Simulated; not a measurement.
# LaC2 (110): surface energy and levels, part 2 of 2

Aim: for LaC2, compute energy, relaxation and work function or band edges of the (110) face.

DFT PBE, scalar-relativistic, plane waves, PAW. Earlier steps stand in the parts before.

## 8. All atoms of the slab relaxed

Contents of input.yaml:

```yaml
crystal:
  lattice:
    - [4.3146080418, 0.0, 0.0]
    - [0.6969715038, 4.257942376, 0.0]
    - [0.0, 0.0, 23.3808756491]
  atoms:
    - { symbol: La, position: [0.5, 0.5, 0.3207749835] }
    - { symbol: C, position: [0.0984452802, 0.0984452802, 0.3207749835] }
    - { symbol: C, position: [0.9015547198, 0.9015547198, 0.3207749835] }
    - { symbol: La, position: [0.0, 0.0, 0.4402583278] }
    - { symbol: C, position: [0.5984452802, 0.5984452802, 0.4402583278] }
    - { symbol: C, position: [0.4015547198, 0.4015547198, 0.4402583278] }
    - { symbol: La, position: [0.5, 0.5, 0.5597416722] }
    - { symbol: C, position: [0.0984452802, 0.0984452802, 0.5597416722] }
    - { symbol: C, position: [0.9015547198, 0.9015547198, 0.5597416722] }
    - { symbol: La, position: [0.0, 0.0, 0.6792250165] }
    - { symbol: C, position: [0.5984452802, 0.5984452802, 0.6792250165] }
    - { symbol: C, position: [0.4015547198, 0.4015547198, 0.6792250165] }
basis:
  ecutwfc: 420
kpoints:
  mp_grid: { grid: [8, 8, 1] }
hamiltonian:
  xc: pbe
scf:
  occupations: { method: gaussian, width: 0.1 }
output:
  forces: true
  eigenvalues: true
  write_density: true
  write_potential: true
  elf: true
  volumetric_format: npy
relax:
  adjacent_minimum: "off"
  f_tol: 0.02
  max_steps: 60
efield:
  axis: 3
  dipole_correction: true
  ramp_width: 0.04
```

Started as:

```
$ dft run input.yaml --threads 2 --pin off --max-ram 5632MiB --backend cpu --events-out ev --progress --plain --runs-dir out
```

Standard output:

```text
Warning: RAYON_NUM_THREADS=2 ignored (pool sized by the plan → 2); use --threads N
Engine: dft, aarch64-unknown-linux-gnu
Pseudopotentials: kind: paw
Pseudopotential: La, paw, valence charge 11, recommended cutoff 420 eV (normal), La.paw
Pseudopotential: C, paw, valence charge 4, recommended cutoff 420 eV (normal), C.paw
Functional definition: PBE
  parameter kappa = 0.804
  parameter beta = 0.06672455060314922
  exchange = pbe_x(kappa = kappa, mu = beta*pi^2/3)
  correlation = pbe_c(beta = beta)
Crystal: 12 atoms, lattice volume = 429.538 Å³
Basis set: ecut = 420 eV, 8357 PW (Γ), exchange–correlation on 60×60×320 points (8 copies of the dense FFT grid, shifted against one another)
Bands: 50, of which v1, the nominal top of the filled ones, is band 38 counted from 1 (37 counted from 0)
Symmetry: 4 space group operations
k-points: 21 of 64
Non-local potential: La, projectors of the file, l = 0: 3, l = 1: 2, l = 2: 2, l = 3: 3
Non-local potential: C, projectors of the file, l = 0: 2, l = 1: 2, l = 2: 1
PAW form: soft (Blöchl's): semilocal exchange-correlation on the pseudo side does not see the compensation charge
PAW one-centre angular grid: La, 590 points (default); XC on 64 Gauss nodes
PAW one-centre angular grid: C, 110 points (default); XC on 64 Gauss nodes
Initial density: superposition of atomic densities (neutral atoms: chi_scale 0, normalization atom), corrected by the library's trained network
Initial wavefunctions: pseudopotential atomic-orbital guess
Functional: x = pbe(κ = 0.804, μ = 0.2195149727645171), c = pbe(β = 0.06672455060314922)
SCF iter   1: F=—  HF=-27008.506314 eV  |F-HF|=—  |Δ(HF+E_count)|=         —  Δρ=2.70e-3  dr2=1.98e-1  ethr=1.77e-3  p=0.000 e·Å  D=3.45e-14 V/Å  ΔV_dip=-0.00 eV  dr2_dipole=1.33e-9  V_vac-E_F(+/−)=2.46/2.46 eV  ⟨swp⟩=8.1  Hψ=5605  notcnv=0
efield: sawtooth ramp at fractional position 0.9800 (placed from the atoms, in the widest stretch of the axis that holds none; the zero of the levels goes with the place), width 0.0400; the density the first Hamiltonian is built on has a dipole p = 0.000 e·Å; the dipole correction subtracts the counter field D = 3.45e-14 V/Å, which shifts the + side's vacuum level by -0.00 eV against the − side's; the planar-averaged density in the ramp window peaks in size at 1.9e-5 e/Å³
preconditioner: auto → LDOS  [metal: Δε(μ)=0.043 eV  Ē_g=10.884 eV  σ=0.100 eV  W_gap=0.24  n_scr=68 (ndim 8)  ℏωp=14.8 eV  f_vac=0.475  D(μ)=4.02/eV (n_scr^D=8)  β→1.0]
SCF iter   2: F=—  HF=-27008.492068 eV  |F-HF|=—  |Δ(HF+E_count)|=   1.42e-2  Δρ=1.56e-3  dr2=1.32e-2  ethr=2.60e-4  p=-0.000 e·Å  D=-2.26e-5 V/Å  ΔV_dip=0.00 eV  dr2_dipole=9.65e-9  V_vac-E_F(+/−)=1.89/1.89 eV  ⟨swp⟩=3.4  Hψ=1878  notcnv=0  defer=104
SCF iter   3: F=—  HF=-27008.490353 eV  |F-HF|=—  |Δ(HF+E_count)|=   1.72e-3  Δρ=4.30e-4  dr2=1.68e-3  ethr=1.74e-5  p=0.000 e·Å  D=3.62e-6 V/Å  ΔV_dip=-0.00 eV  dr2_dipole=1.37e-8  V_vac-E_F(+/−)=1.91/1.91 eV  ⟨swp⟩=2.0  Hψ=1792  notcnv=0  defer=104
SCF iter   4: F=—  HF=-27008.490032 eV  |F-HF|=—  |Δ(HF+E_count)|=   3.21e-4  Δρ=7.95e-5  dr2=4.47e-5  ethr=2.21e-6  p=-0.000 e·Å  D=-2.61e-7 V/Å  ΔV_dip=0.00 eV  dr2_dipole=3.58e-9  V_vac-E_F(+/−)=1.89/1.89 eV  ⟨swp⟩=2.0  Hψ=1835  notcnv=0  defer=104
iter 5 did not close the SCF: its close was put off for the readings that it lacked (scf_convergence_deferred on its scf_iter line)
SCF iter   5: F=-27008.490037 eV  HF=-27008.490041 eV  |F-HF|=4.58e-6  |Δ(HF+E_count)|=   9.54e-6  Δρ=2.99e-5  dr2=9.61e-6  ethr=5.88e-8  p=0.000 e·Å  D=4.54e-7 V/Å  ΔV_dip=-0.00 eV  dr2_dipole=2.03e-10  V_vac-E_F(+/−)=1.88/1.88 eV  ⟨swp⟩=2.0  Hψ=1694  notcnv=0  defer=104
SCF iter   6: F=-27008.490042 eV  HF=-27008.490042 eV  |F-HF|=2.07e-7  |Δ(HF+E_count)|=   6.31e-7  Δρ=6.67e-6  dr2=3.04e-7  ethr=1.26e-8  p=-0.000 e·Å  D=-5.58e-8 V/Å  ΔV_dip=0.00 eV  dr2_dipole=4.38e-12  V_vac-E_F(+/−)=1.88/1.88 eV  ⟨swp⟩=24.5  Hψ=11384  notcnv=0
SCF 1 converged in 6 iterations: F = -27008.490042 eV  dr2 = 3.04e-7
relax step   1: F+E_penalty+E_count = -27008.49004195 eV  Δ(F+E_penalty+E_count) = +0.000e0 eV  max|allowed force component| = 7.968e-1 eV/Å  Δτ_max = 0.0000 Å  (6 SCF iters, dr2 threshold 1.00e-5 eV, accepted)
[... 12 lines left out ...]
relax step   2: F+E_penalty+E_count = -27008.53674208 eV  Δ(F+E_penalty+E_count) = -4.670e-2 eV  max|allowed force component| = 7.923e-1 eV/Å  Δτ_max = 0.1950 Å  (6 SCF iters, dr2 threshold 3.97e-5 eV, accepted)
[... 9 lines left out ...]
relax step   3: F+E_penalty+E_count = -27008.62106208 eV  Δ(F+E_penalty+E_count) = -8.432e-2 eV  max|allowed force component| = 1.197e-1 eV/Å  Δτ_max = 0.0511 Å  (5 SCF iters, dr2 threshold 3.92e-5 eV, accepted)
[... 9 lines left out ...]
relax step   4: F+E_penalty+E_count = -27008.62400133 eV  Δ(F+E_penalty+E_count) = -2.939e-3 eV  max|allowed force component| = 2.821e-2 eV/Å  Δτ_max = 0.0206 Å  (6 SCF iters, dr2 threshold 8.96e-7 eV, accepted)
[... 7 lines left out ...]
relax step   5: F+E_penalty+E_count = -27008.62405358 eV  Δ(F+E_penalty+E_count) = -5.225e-5 eV  max|allowed force component| = 1.216e-2 eV/Å  Δτ_max = 0.0010 Å  (4 SCF iters, accepted)
WARN: The output density's exchange-correlation potential varies sharply where the density is thin. Do not read a vacuum level from v_tot or v_xc, or from such a field of the output density. On a cell that repeats whose density bears no net charge and no dipole along the vacuum's axis use v_es (v_loc + v_h of the components); under efield.dipole_correction with no amplitude use v_es + v_field, which holds any external_charges[].barrier, or the levels of the report's work_function block, which leave it out; under a non-zero efield.amplitude the vacuum is tilted and has no level; on a cell that repeats and bears such a dipole with no correction it is tilted too, and efield.dipole_correction with no amplitude gives each side of its ramp a level where efield: is served; in a cell that repeats whose density bears a net charge (total_charge, or a fill off its count) it is curved and has none; of a slab under crystal.periodic whose density bears no net charge use v_es, which has a level on each side, short of where the two are joined; of another it falls or rises all the way out and has none; of a slab beside external_charges read slab_vacuum_level instead, which it has where they leave it neutral. The grid or the basis barely resolves most such structure, and the values can differ between equally converged runs; as a rule a tighter scf.convergence.dr2_threshold does not remove it. Where the density itself ripples (under the LDA too) a higher basis.ecutwfc lessens it. The files hold the spikes' plane waves up to the density's cutoff. Files: v_tot_of_output_density and the like, and their columns of v_z.tsv (output.write_potential); v_xc_of_output_density and the like, and their columns of v_comp_z.tsv (output.write_potential_components). Measured: with its Gaussian average of σ = 0.25 Å subtracted twice, the exchange-correlation potential is over 0.1 eV at 8 of the grid points where the equally averaged density (valence and model cores) is under 1e-3 e/Å³, and 0.130 eV at the most among them, at an averaged density of 2.9e-8 e/Å³. The input density's (outcome.potential() and, of a run that writes arrays, v_tot and v_xc) is over 0.1 eV, so measured, at 70 points of its own thin density, 0.138 eV at the most. See output.write_potential in the manual, Limitations
SCF converged after 4 iterations
Free energy (F): -27008.624054 eV
Harris-Foulkes:  -27008.624054 eV  (|F-HF|=4.33e-8)
Internal energy: -27008.597643 eV  (E = F + TS)
E sigma→0 (E₀):  -27008.610848 eV
Entropy (-TS):   -0.026411 eV (-2.201 meV/atom)
Fermi energy:    3.757423 eV
Dipole field:    D = -0.000002 V/Å  (p = -0.000006 e·Å, saw-weighted, corrected)
Work function:   Φ+ = 2.3850 eV   Φ− = 2.3849 eV
Levels:          The Fermi level and band energies are counted from a zero that moves with the ramp; work functions are not
--- Per-component energies (eV) ---
  E_band       = -625.156939
  E_kinetic    = 1455.584837
  E_local      = -34117.003963  (includes V_loc(G=0)·N_el)
  E_nonlocal   = 606.661472
  E_hartree    = 16395.878239
  E_xc         = -934.866955
  E_vxc        = -1056.481754  (∫ρ·V_xc dr)
  E_paw        = -22457.901492  (= ΣΔE_a)
  E_vpaw       = -305.670454  (= ΣTr[D̂ρ^β])
  E_aug_tail   = 0.000051  (compensation charges beyond the density's cutoff)
  E_efield     = 0.000000  (sawtooth field / dipole correction)
  E_vefield    = 0.000000  (∫n·V_field dr)
  E_ewald      = 12043.050169
  E_smearing   = -0.026411  (= −TS)
  E_closure    = -0.000000  (closes the sum)
  Σ components = -27008.624054   (vs F -27008.624054, Δ=0.00e0)
--- Forces (eV/Å), atoms counted from 1 ---
  atom   1  La     0.00000000    -0.00000000     0.00162657
  atom   2  C     -0.00780742    -0.00663335    -0.00015658
  atom   3  C      0.00780742     0.00663335    -0.00015658
  atom   4  La     0.00000000     0.00000000     0.00088142
  atom   5  C      0.01214849     0.01032161    -0.00047993
  atom   6  C     -0.01214849    -0.01032161    -0.00047993
  atom   7  La     0.00000000     0.00000000    -0.00087206
  atom   8  C      0.01215950     0.01033097     0.00047497
  atom   9  C     -0.01215950    -0.01033097     0.00047497
  atom  10  La     0.00000000     0.00000000    -0.00163322
  atom  11  C     -0.00783714    -0.00665860     0.00014766
  atom  12  C      0.00783714     0.00665860     0.00014766
  max |Σ_I F_I| component: 2.50e-5 eV/Å
--- Band table (eV; the first three rows and the last of 21) ---
  k-point 0: bands = ["-29.1474", "-29.1469", "-28.7611", "-28.6991", "-13.4286", "-13.3247", "-13.0279", "-12.9180", "-12.8876", "-12.6463", "-12.6424", "-12.6093", "-12.5821", "-12.3999", "-12.3367", "-12.2248", "-10.7623", "-10.7164", "-10.3890", "-10.3709", "-1.5494", "-1.5378", "-1.2277", "-1.2211", "-1.0864", "-0.8742", "-0.6113", "-0.2894", "-0.1146", "0.0387", "0.1806", "0.2036", "0.3708", "0.4536", "0.7173", "0.7374", "1.5984", "2.0431", "2.7337", "3.3337", "3.8732", "4.5179", "4.8341", "4.9163", "4.9722", "5.3536", "5.4165", "5.5541", "5.5556", "5.5559"]
[... 3 lines left out ...]
--- Relaxed structure (5 steps of the walk, 5 accepted, 0 SCFs on fresh bases) ---
  F+E_penalty+E_count = -27008.62405358 eV   max|allowed force component| = 1.216e-2 eV/Å
  atoms:
    - { symbol: La, position: [0.5, 0.5, 0.32609134669406337] }
    - { symbol: C, position: [0.09800050149317721, 0.09800050149317718, 0.3190659888270035] }
    - { symbol: C, position: [0.9019994985068228, 0.9019994985068228, 0.3190659888270035] }
    - { symbol: La, position: [-5.216416363663001e-21, 6.365763535209413e-21, 0.4413783266899248] }
    - { symbol: C, position: [0.599003589123472, 0.5990035891234721, 0.43949643583976833] }
    - { symbol: C, position: [0.400996410876528, 0.4009964108765281, 0.43949643583976833] }
    - { symbol: La, position: [0.5, 0.5, 0.5586216641998789] }
    - { symbol: C, position: [0.0990035628157189, 0.09900356281571886, 0.5605035960624172] }
    - { symbol: C, position: [0.900996437184281, 0.9009964371842811, 0.5605035960624172] }
    - { symbol: La, position: [-5.216416363663025e-21, 6.365763535209481e-21, 0.6739086787112124] }
    - { symbol: C, position: [0.5980005416748536, 0.5980005416748537, 0.680933971123271] }
    - { symbol: C, position: [0.4019994583251464, 0.40199945832514644, 0.680933971123271] }
```

It took 2 min on 2 threads of Arm Neoverse V2, shared host; peak memory 0.79 GiB.

The steps of the relaxation:

```csv
step,energy from step 1 (eV/cell),largest force component (eV/Å)
1,0.0000,0.7968
2,-0.0467,0.7923
3,-0.1310,0.1197
4,-0.1340,0.0282
5,-0.1340,0.0122
```

Step 1 is the start.

From the log: work function 2.38 eV.

Plane-averaged electrostatic potential energy of an electron across the slab, counted from the Fermi level:

z (Å), V (eV) and a bar:
```
     1.46       2.38 ##############################
     1.75       2.38 ##############################
     2.34       2.38 ##############################
     2.63       2.38 ##############################
     3.21       2.38 ##############################
     3.51       2.38 ##############################
     4.09       2.38 ##############################
     4.38       2.38 ##############################
     4.68       2.37 ##############################
     5.26       2.30 ##############################
     5.55       2.20 ##############################
     6.14       1.48 ############################
     6.43       0.32 ###########################
     7.01      -8.59 ###########
     7.31     -14.43 ##
     7.60     -14.89 #
     8.18      -6.24 ###############
     8.48      -2.35 ######################
     9.06       0.06 ##########################
     9.35      -1.45 ########################
     9.94     -11.87 ######
    10.23     -15.39 
    10.52     -13.67 ###
    11.11      -3.31 ####################
    11.40      -0.43 #########################
    11.98      -0.43 #########################
    12.27      -3.31 ####################
    12.86     -13.67 ###
    13.15     -15.39 
    13.44     -11.87 ######
    14.03      -1.45 ########################
    14.32       0.06 ##########################
    14.91      -2.35 ######################
    15.20      -6.24 ###############
    15.78     -14.89 #
    16.07     -14.43 ##
    16.37      -8.59 ###########
    16.95       0.32 ###########################
    17.24       1.48 ############################
    17.83       2.20 ##############################
    18.12       2.30 ##############################
    18.70       2.37 ##############################
    19.00       2.38 ##############################
    19.29       2.38 ##############################
    19.87       2.38 ##############################
    20.17       2.38 ##############################
    20.75       2.38 ##############################
    21.04       2.38 ##############################
    21.63       2.38 ##############################
    21.92       2.38 ##############################
```

Axes a, b and c in the maps are those of this run's conventional cell (a, b, c = 5.587, 6.576, 23.381 Å).

Density in a lattice plane of the grid's cell (edges 6.58 and 23.38 Å, at 0.000 of the third edge), which holds La and C.

Ten even steps from '0' (0.00 e/Å³) to '9' (2.06 e/Å³):
```
000000
000000
000000
000000
000000
814641
712321
210401
972627
100100
627972
401210
321712
641814
000000
000000
000000
000000
000000
000000
```
Columns run along the first of these edges and rows up along the second, over one cell in 6 and 20 even steps from the bottom left corner. Atoms in the plane (fractional): La at (0.50, 0.33), C at (0.10, 0.32), C at (0.90, 0.32), La at (0.00, 0.44), C at (0.60, 0.44), C at (0.40, 0.44), La at (0.50, 0.56), C at (0.10, 0.56), C at (0.90, 0.56), La at (0.00, 0.67), C at (0.60, 0.68), C at (0.40, 0.68).

ELF in the same plane.

Ten even steps from ' ' (0.00) to '@' (0.88):
```
            
            
            
            
..  ==--==  
%%--@@@@@@--
**--@@%%@@--
++%%..%%..%%
@@@@++  ++@@
............
  ++@@@@@@++
%%..%%++%%..
%%@@--**--@@
@@@@--%%--@@
--==  ..  ==
            
            
            
            
            
```
Columns run along the first of these edges and rows up along the second, over one cell in 6 and 20 even steps from the bottom left corner. Atoms in the plane (fractional): La at (0.50, 0.33), C at (0.10, 0.32), C at (0.90, 0.32), La at (0.00, 0.44), C at (0.60, 0.44), C at (0.40, 0.44), La at (0.50, 0.56), C at (0.10, 0.56), C at (0.90, 0.56), La at (0.00, 0.67), C at (0.60, 0.68), C at (0.40, 0.68).

Both are smooth fields of the valence electrons: close to the nuclei they are not physical.

Outside the cores ELF peaks at 0.93 in the shell around C, 0.7 Å from C; 0.90 on the C–C line, 0.7 Å from C.

## 9. Surface energy and levels of (110)

γ = (E_slab − N E_bulk) / (2A); here N = 12 and A = 18.37 Å².

|  | as cut | relaxed |
| --- | --- | --- |
| surface energy, mean of both faces | 0.61 J/m² | 0.55 J/m² |
| work function | 1.88 eV | 2.38 eV |
| dipole along +c (e·Å/cell) | 0.000 | 0.000 |

Spacings of the planes, from the bottom up:

```csv
plane,atoms,"spacing to the next, as cut (Å)",relaxed (Å),change (%),rumpling (Å)
1,LaC2,2.794,2.776,-0.6,0.164
2,LaC2,2.794,2.800,+0.2,0.044
3,LaC2,2.794,2.776,-0.6,0.044
4,LaC2,,,,0.164
```

## 10. Results

This closing draws on all 2 parts.

```
                                   quantity      value
surface energy, (110), cut with LaC2 on top  0.55 J/m²
 work function, (110), cut with LaC2 on top    2.38 eV
```

The outermost spacing of (110) contracts by 0.6 %, and relaxation gains 0.057 J/m² a face. The top plane rumples by 0.16 Å. Spin-orbit coupling is left out for La.
